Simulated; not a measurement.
Mg started in the widest void in chalcopyrite CdSiP2, 65 atoms, charge +2

These are results of an electronic-structure code, DFT, PBEsol, PAW, plane waves, not measurements.

Command:

```sh
dft run in.yaml --threads 8 --pin off --max-ram 118750MiB --runs-dir r --events-out ev --progress --plain --backend cuda --devices 0, --max-vram 170GiB
```

The input less its lattice and atoms:

```yaml
crystal:
  symmetry: { detect: false }
kpoints:
  mp_grid: { grid: [1, 1, 1], shift: [0.25, 0.25, 0.25] }
hamiltonian:
  xc: pbesol
total_charge: 2
scf:
  occupations: { method: fermi_dirac, width: 0.01 }
relax:
  f_tol: 0.03
  max_steps: 80
  escape_saddle: false
  adjacent_minimum: "off"
output:
  forces: true
  eigenvalues: true
  populations: true
  charged_corrections: { epsilon: 10 }
```

Start:

```xyz
65
Lattice="11.2895 -0.0001 0.0000 -0.0001 11.2895 0.0000 0.0000 0.0000 10.5006" Properties=species:S:1:pos:R:3 pbc="T T T"
Cd   11.2717   11.2827    0.0315
Cd   11.2780    5.6453    0.0304
Cd    5.6332    0.0090   10.4690
Cd    5.6652    5.6286    0.0157
Cd   11.2891    2.8094    2.5962
Cd   11.2679    8.4729    2.6031
Cd    5.6571    2.7813    2.6429
Cd    5.6462    8.4668    2.6437
Cd    2.7984   11.2815    7.8829
Cd    2.8103    5.6558    7.8494
Cd    8.4613   11.2807    7.8705
Cd    8.4448    5.6398    7.9153
Cd    2.8061    2.8314    5.2418
Cd    2.7953    8.4836    5.2553
Cd    8.4628    2.7796    5.2545
Cd    8.4626    8.4453    5.2741
Si    0.0132   11.2651    5.2609
Si    0.0097    5.6334    5.2898
Si    5.6464    0.0284    5.2477
Si    5.6427    5.6416    5.2355
Si    2.8332   11.2709    2.6380
Si    2.8413    5.6542    2.6376
Si    8.4787    0.0388    2.5777
Si    8.4591    5.6380    2.6304
Si    2.8126    2.7987   10.4777
Si    2.8502    8.4968    0.0060
Si    8.4677    2.8203   10.4828
Si    8.4547    8.4914    0.0108
Si    0.0086    2.8702    7.8941
Si   11.2778    8.4691    7.8619
Si    5.6310    2.8187    7.8516
Si    5.6634    8.4594    7.9192
P     1.6502    1.3795    1.3196
P     1.6538    7.1208    1.3004
P     7.3144    1.4258    1.3053
P     7.2866    7.0405    1.2967
P     1.1428    1.3865    6.5254
P     1.1680    7.0089    6.5821
P     6.8203    1.4151    6.5623
P     6.8151    7.0560    6.5763
P     3.9994    4.2611    1.3276
P     4.0057    9.8553    1.3178
P     9.5987    4.2433    1.3343
P     9.6555    9.8476    1.3072
P     4.2593    1.1428    3.9717
P     4.2284    6.8343    3.9452
P     9.8584    1.1631    3.9173
P     9.9195    6.8098    3.9294
P     1.4268    4.5311    3.9299
P     1.4247   10.1265    3.9631
P     7.0642    4.5187    3.9681
P     7.0514   10.1246    3.8744
P     1.4182    3.9884    9.1636
P     1.4040    9.6244    9.1816
P     7.0512    3.9950    9.1588
P     7.0749    9.6224    9.2055
P     4.4672    4.2480    6.5549
P     4.4545    9.8926    6.5745
P    10.1009    4.1960    6.5815
P    10.1343    9.8873    6.5645
P     4.2241    1.6293    9.2079
P     4.2032    7.3118    9.1639
P     9.8906    1.6869    9.1772
P     9.8645    7.2869    9.1773
Mg    7.0432    4.2229    6.5727
```

Steps:

```tsv
step	energy less the first (eV)	largest force component (eV/Å)
start	0.000	2.110
1	-1.624	0.726
2	-1.895	0.252
3	-1.941	0.024
```

A structure on the way, about -1.90 eV from the start:

```xyz
65
Lattice="11.2895 -0.0001 0.0000 -0.0001 11.2895 0.0000 0.0000 0.0000 10.5006" Properties=species:S:1:pos:R:3 pbc="T T T"
Cd   11.2851   11.2659    0.0013
Cd    0.0582    5.6100    0.0565
Cd    5.6597   11.2656    0.0191
Cd    5.5968    5.6861    0.0327
Cd    0.0750    2.8793    2.6155
Cd   11.2859    8.4782    2.6426
Cd    5.5989    2.7959    2.6345
Cd    5.6785    8.5047    2.6222
Cd    2.8015   11.2820    7.8212
Cd    2.8103    5.6582    7.9099
Cd    8.4720    0.0057    7.8820
Cd    8.6526    5.8796    8.0671
Cd    2.8127    2.7969    5.2473
Cd    2.8105    8.4696    5.3129
Cd    8.6326    2.5785    5.0951
Cd    8.4818    8.4773    5.2671
Si    0.0280   11.2493    5.2324
Si   11.2481    5.6737    5.2548
Si    5.6438    0.0057    5.2429
Si    5.5371    5.7309    5.1392
Si    2.8161   11.2789    2.6051
Si    2.7874    5.6330    2.5931
Si    8.4310   11.2629    2.5896
Si    8.4906    5.6473    2.6180
Si    2.7646    2.8252    0.0044
Si    2.8296    8.4679   10.4921
Si    8.4756    2.8212   10.4972
Si    8.4367    8.5028    0.0370
Si   11.2376    2.7915    7.8619
Si    0.0311    8.5134    7.8760
Si    5.5268    2.7626    7.9655
Si    5.6593    8.4623    7.8592
P     1.6261    1.3890    1.3044
P     1.6444    7.0795    1.3233
P     7.2730    1.4355    1.3134
P     7.2894    7.0351    1.3220
P     1.1357    1.4140    6.5392
P     1.1442    7.0364    6.5885
P     6.7860    1.4465    6.5970
P     6.8112    6.9920    6.5177
P     3.9731    4.2072    1.2963
P     3.9944    9.8656    1.3061
P     9.6410    4.2131    1.3071
P     9.6255    9.8772    1.3186
P     4.2070    1.1486    3.9340
P     4.1542    6.8797    3.8597
P     9.9971    1.0735    3.7738
P     9.8534    6.8266    3.9298
P     1.4156    4.4984    3.9992
P     1.4455   10.0838    3.9411
P     7.0249    4.4637    3.9341
P     7.0657   10.1280    3.9740
P     1.3741    3.9763    9.1416
P     1.4412    9.6612    9.1791
P     7.0063    4.0045    9.1912
P     7.0550    9.6351    9.1576
P     4.4656    4.2390    6.5571
P     4.4960    9.8773    6.5635
P    10.0188    4.2382    6.5638
P    10.1118    9.8886    6.5708
P     4.1543    1.5880    9.2343
P     4.2362    7.3072    9.1664
P     9.8597    1.6321    9.2043
P    10.0114    7.4123    9.3599
Mg    7.2315    4.2461    6.5714
```

End:

```
Cd Si P Mg
1.0
    11.28946   -0.00006   -0.00003
    -0.00006   11.28946   -0.00003
    -0.00003   -0.00003   10.50063
Cd Si P Mg
16 16 32 1
Cartesian
  11.2837 11.2801 0.0158
  0.0409 5.5955 0.0585
  5.6536 11.2651 0.0164
  5.6085 5.6704 0.0187
  0.0539 2.8755 2.6071
  0.0000 8.4813 2.6371
  5.6083 2.8016 2.6359
  5.6619 8.4999 2.6288
  2.8032 11.2781 7.8314
  2.8108 5.6538 7.8977
  8.4669 0.0037 7.8874
  8.6804 5.8843 8.1124
  2.8083 2.8063 5.2560
  2.8024 8.4755 5.3109
  8.6375 2.5657 5.0739
  8.4699 8.4655 5.2650
  0.0268 11.2476 5.2375
  11.2512 5.6651 5.2389
  5.6393 0.0044 5.2268
  5.5375 5.7241 5.1494
  2.8203 11.2814 2.6123
  2.7863 5.6433 2.5960
  8.4374 11.2752 2.5812
  8.4725 5.6538 2.6206
  2.7824 2.8201 0.0026
  2.8277 8.4746 10.4904
  8.4732 2.8151 10.4930
  8.4420 8.4921 0.0347
  11.2472 2.8092 7.8713
  0.0331 8.5191 7.8675
  5.5342 2.7583 7.9494
  5.6499 8.4547 7.8807
  1.6358 1.4000 1.3126
  1.6401 7.0757 1.3117
  7.2686 1.4280 1.3046
  7.2736 7.0449 1.3190
  1.1334 1.4120 6.5435
  1.1371 7.0330 6.5797
  6.7921 1.4292 6.5762
  6.8098 7.0000 6.5440
  3.9740 4.2181 1.3049
  3.9909 9.8672 1.3070
  9.6200 4.2182 1.3158
  9.6246 9.8715 1.3156
  4.2051 1.1620 3.9389
  4.1510 6.8779 3.8759
  9.9946 1.0606 3.7794
  9.8566 6.8306 3.9227
  1.4097 4.4888 3.9737
  1.4360 10.0903 3.9402
  7.0238 4.4752 3.9415
  7.0682 10.1247 3.9526
  1.3856 3.9828 9.1570
  1.4243 9.6672 9.1876
  7.0165 3.9925 9.1759
  7.0532 9.6287 9.1723
  4.4657 4.2365 6.5558
  4.5015 9.8742 6.5649
  10.0324 4.2358 6.5580
  10.1038 9.8844 6.5627
  4.1633 1.5885 9.2284
  4.2238 7.2952 9.1786
  9.8685 1.6346 9.1992
  10.0291 7.4299 9.3609
  7.2715 4.2623 6.5697
```

The calculation finished and met its thresholds.

Time: 4.7 s of wall time on one NVIDIA GB200 with 8 processor threads, on a host shared with other runs; peak host memory 2 GiB.

(1) How much energy did the relaxation gain, and which atom moved most?

The one k point has no symmetry partners, which can distort the end along one axis.

Results:

(1) 1.94 eV in 3 steps, from a start with small random displacements (neighbours that lie too close to an added atom are first pushed off); atom 12 (Cd) moved 0.39 Å, the median atom 0.05 Å (drift of the whole cell removed).
